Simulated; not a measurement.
Elements on the sites of an ideal fcc lattice, at a guessed lattice constant:

```xyz
16
Lattice="-3.6895 3.6895 -3.6895 3.6895 3.6895 3.6895 3.6895 -3.6895 -3.6895" Properties=species:S:1:pos:R:3 pbc="T T T"
Co    1.8448   -1.8448   -3.6895
Co    3.6895    0.0000    0.0000
Co    0.0000    1.8448   -1.8448
Co    1.8448    1.8448    0.0000
Co    3.6895    1.8448    1.8448
Co   -1.8448    3.6895   -1.8448
Co    0.0000    3.6895    0.0000
Co    1.8448    3.6895    1.8448
Cu    3.6895   -1.8448   -1.8448
Ru    1.8448    1.8448   -3.6895
Rh    0.0000    0.0000   -3.6895
Rh   -1.8448    1.8448   -3.6895
Rh    1.8448    3.6895   -1.8448
Pd    1.8448    0.0000   -1.8448
Pd    3.6895    1.8448   -1.8448
Pd    0.0000    0.0000    0.0000
```

Cell and atoms were relaxed without symmetry on coarser meshes and computed once more. Method: DFT PBE, scalar-relativistic, plane waves, PAW.

Settings: cutoff 420 eV, Γ-centred mesh 6×6×6 on the computed 16-atom cell, Gaussian smearing of 0.10 eV; collinear spin from starting moments 2.1 1.97 1.98 2.08 1.91 2 1.96 1.93 0 0.53 0.42 0.62 0.53 0.22 0.31 0.23 μB.

The relaxation ran on 3×3×3 k points with a smearing of 0.1 eV, from sites shaken by 0.02 Å.

What does the relaxation give?

A volume of 12.78 Å³/atom and no gap on the mesh. It lies 0.12 eV/atom above the elements' standard states (static lattices, no corrections for gases). The atoms leave their sites by 0.07 Å (root mean square) and 0.10 Å at most, and the cell stretches by up to 0.8 % at fixed volume. One magnetic start was tried.

```xyz
16
Lattice="-3.7377 3.6765 -3.7240 3.7410 3.6917 3.7359 3.7186 -3.6884 -3.7168" Properties=species:S:1:pos:R:3 pbc="T T T"
Co    1.8706   -1.8432   -3.7547
Co   -0.0078    3.6898   -3.6415
Co   -0.0761    1.8956   -1.8336
Co    1.8841    1.8702    0.1038
Co   -0.0654    5.4654   -1.8900
Co   -1.7754    3.6804   -1.8363
Co   -0.0083    3.6405   -0.0427
Co    5.5824   -0.0480   -1.8490
Cu    3.7471   -1.8239   -1.8724
Ru    1.8192    1.8451   -3.7760
Rh   -0.0007   -0.0145   -3.6851
Rh   -1.8381    1.8095   -3.6717
Rh    1.7711    3.6633   -1.8354
Pd    1.8831   -0.0380   -1.8615
Pd    3.7655    1.7939   -1.7992
Pd   -0.0013    0.0567   -0.0091
```

The final mesh leaves forces up to 0.06 eV/Å and stresses up to 0.5 GPa: the relaxation ran on a coarser mesh, so the cell's shape, its bonds and its energy belong partly to that mesh.

Cost: 2 runs of about 65 core-minutes in all (earlier runs that led there not counted), on Intel Xeon Platinum 8259CL (Skylake/Cascade Lake) (shared hosts).